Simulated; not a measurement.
**From formation energies to a reaction energy: Ga2AsP**

The calculation used an electronic-structure code, DFT PBE, scalar-relativistic, plane waves, PAW. Settings: cutoff 420 eV, Γ-centred meshes spaced at most about 0.3 Å⁻¹, and about 0.25 Å⁻¹ or finer for metals (2π included), Gaussian smearing. No spin polarisation.

Formation energies are uncorrected and refer to the elements' standard structures at the same level. The references include black phosphorus.

Temperature and zero-point effects are left out. The reference forms of As and P are held partly by dispersion forces, which this level lacks.

A trial sheet of Ga2AsP (reached from: Janus sheet of the FeAs type, changed on relaxing; relaxed: layer group p4mm (No. 55), a = 4.007 Å, b = 4.011 Å, γ = 90.0°, thickness 3.10 Å between the outermost nuclei) has a formation energy of 0.005 eV/atom. At its composition the lowest mixture among the elements and 5 reference phases computed alike (others may be missing) consists of these:

```
       phase             source  ΔE_f (eV/atom)
GaAs (F-43m)                COD          -0.352
 GaP (F-43m)  Materials Project          -0.432
```

Q: Write the balanced decomposition and find its energy per atom, per formula unit and per mole of formula units.

A: Balancing Ga, As and P gives Ga2AsP → GaAs + GaP. The left side holds 4 atoms, and the products take 2/4 (GaAs) and 2/4 (GaP) of them. The mixture therefore lies at 2/4 × (-0.352) + 2/4 × (-0.432) = -0.392 eV/atom. The reaction energy is -0.392 − (0.005) = -0.397 eV/atom. Times 4 atoms that is -1.588 eV per Ga2AsP, and times 96.485 it is -153 kJ per mole of Ga2AsP. Decomposition is downhill, so the trial structure is unstable against this mixture. The rivals are bulk phases, so the margin includes the cost of making a free sheet.
